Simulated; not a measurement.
The calculation used DFT PBE, scalar-relativistic, plane waves, PAW. Settings: cutoff 420 eV, Γ-centred meshes spaced at most about 0.3 Å⁻¹, and about 0.25 Å⁻¹ or finer for metals (2π included), Gaussian smearing. No spin polarisation in the final relaxations.

These are static total energies at zero pressure.

Two forms of Si₂As were relaxed alike.

A.

```cif
data_structure
_symmetry_space_group_name_H-M 'P6/mmm'
_symmetry_Int_Tables_number 191
_cell_length_a 4.1310
_cell_length_b 4.1310
_cell_length_c 3.4985
_cell_angle_alpha 90.000
_cell_angle_beta 90.000
_cell_angle_gamma 120.000
_cell_volume 51.70
loop_
_atom_site_label
_atom_site_type_symbol
_atom_site_symmetry_multiplicity
_atom_site_Wyckoff_symbol
_atom_site_fract_x
_atom_site_fract_y
_atom_site_fract_z
_atom_site_occupancy
Si1 Si 2 d 0.33333 0.66667 0.50000 1
As1 As 1 a 0.00000 0.00000 0.00000 1
```

B.

```cif
data_structure
_symmetry_space_group_name_H-M 'P4_2/mnm'
_symmetry_Int_Tables_number 136
_cell_length_a 6.1059
_cell_length_b 6.1059
_cell_length_c 3.5648
_cell_angle_alpha 90.000
_cell_angle_beta 90.000
_cell_angle_gamma 90.000
_cell_volume 132.90
loop_
_atom_site_label
_atom_site_type_symbol
_atom_site_symmetry_multiplicity
_atom_site_Wyckoff_symbol
_atom_site_fract_x
_atom_site_fract_y
_atom_site_fract_z
_atom_site_occupancy
Si1 Si 4 f 0.29184 0.29184 0.00000 1
As1 As 2 a 0.00000 0.00000 0.00000 1
```

**Question.** Which is lower in energy, and by how much?

**Answer.** A is lower, by 0.37 eV/atom. A has the AlB2 type, space group P6/mmm (No. 191), 17.2 Å³/atom and no gap on its mesh; B has the anti-rutile type, space group P4_2/mnm (No. 136), 22.2 Å³/atom and no gap. Counting As atoms around Si (those within 1.25 times the shortest such distance or 1.15 times the sum of covalent radii; the shortest distance is added where it exceeds 1.18 times the sum of covalent radii), A has Si 6 from 3.0 Å and B has Si 3. A holds Si–Si nets (shortest 2.39 Å); in B the shortest Si–Si distance is 3.56 Å. The denser one is the lower, and pressure would at first widen the difference. Even the lower one lies +0.52 eV/atom against the reference forms of the elements (uncorrected), so neither is stable at this level. Both come from invented guesses. A third cell relaxed alike, in P4/nmm, lies 89 meV/atom below the lower of the two.

In P6/mmm an odd number of electrons in the primitive cell allows no gap without spin; a larger cell or a magnetic state could open one. A magnetic state wasn't ruled out in cells without spin, among them P6/mmm. Cells relaxed within their symmetry can be saddle points.

Run times: 3 of the runs behind this (PBE cell relaxation; inputs of 3 to 6 atoms) took 15 s to 2.1 min of wall time each, on one thread of Intel Xeon 6975P-C (Granite Rapids). Launch command: `dft run input.yaml --threads 1 --pin off --max-ram 2560MiB --backend cpu --events-out ev --progress --plain --runs-dir out`. The hosts were shared with other jobs. The program was a development build.
